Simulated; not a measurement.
## Ag₃F: competing structures

Method: DFT PBE, scalar-relativistic, plane waves, PAW. All cells share a 420 eV cutoff and Γ-centred k meshes spaced at most about 0.3 Å⁻¹ (about 0.25 or finer for metals, 2π included). No spin polarisation.

Formation energies are uncorrected and refer to the elements' standard structures at the same level (F₂ as a molecule).

These are static total energies at zero pressure. Only the structures computed here compete, so a lower one can exist. A magnetic state wasn't ruled out in cells without spin, among them R-3c, Pm-3m, P6_3/mmc, Fm-3m, P6/mmm.

Invented guesses and database cells were relaxed alike, and ends that match in structure were merged. ΔE counts from the first row. Coordination counts Ag atoms around F (those within 1.25 times the shortest such distance or 1.15 times the sum of covalent radii; a plus sign parts nearer from farther groups; the shortest distance is added where it is long for a bond). The ends were matched against large subsets of the Crystallography Open Database and the Materials Project, so a missing match doesn't prove that a structure is unreported.

| # | reached from | type and space group | atoms | Å³/atom | coordination | ΔE (meV/atom) | gap on mesh (eV) | in databases |
| --- | --- | --- | --- | --- | --- | --- | --- | --- |
| 1 | anti-AlF3 type (R-3c) | R-3c (No. 167) | 8 | 17.5 | F 6 from 2.5 Å | 0 | 0.00 | no match |
| 2 | Cu3Au (L1_2) type (Pm-3m) | Pm-3m (No. 221) | 4 | 16.6 | F 12 from 2.9 Å | 32 | 0.00 | no match |
| 3 | a Materials Project cell | P6_3/mmc (No. 194) | 8 | 16.6 | F 12 from 2.8 Å | 49 | 0.00 | Materials Project |
| 4 | SrCa3 type (Fm-3m) | BiF3 (D0_3), Fm-3m (No. 225) | 4 | 16.6 | F 8+6 from 2.8 Å | 85 | 0.00 | no match |
| 5 | random cell | P6/mmm (No. 191) | 4 | 17.9 | F 12 from 3.1 Å | 254 | 0.00 | no match |

The lowest: Space group R-3c (No. 167), trigonal, a = 5.972 Å, c = 13.583 Å. Ag is surrounded by 2 F at 2.48 Å, 4 Ag at 2.79–2.86 Å and 4 Ag at 3.16 Å; F is surrounded by 6 Ag at 2.48 Å. Its energy over the elements is −0.36 eV/atom. It lies below the elements, which doesn't yet make it stable against other compounds or structures. It is an invented cell; the lowest one relaxed from a database has space group P6_3/mmc (No. 194) and lies 49 meV/atom higher.

```
Ag F
1.0
     2.98604    1.72399    4.52783
    -2.98604    1.72399    4.52783
     0.00000   -3.44798    4.52783
Ag F
6 2
Direct
  0.02012 0.47988 0.75000
  0.75000 0.02012 0.47988
  0.47988 0.75000 0.02012
  0.97988 0.52012 0.25000
  0.25000 0.97988 0.52012
  0.52012 0.25000 0.97988
  0.50000 0.50000 0.50000
  0.00000 0.00000 0.00000
```

The second: Space group Pm-3m (No. 221), cubic, a = 4.052 Å. Around Ag lie 4 F at 2.87 Å and 8 Ag at 2.87 Å; F is surrounded by 12 Ag at 2.87 Å (long contacts). Counting Ag atoms around F, the first has F 6 from 2.5 Å and the second has F 12 from 2.9 Å. Cells relaxed within their symmetry can be saddle points. Some types were kept out of the candidates beforehand, so the set may lack a known form.
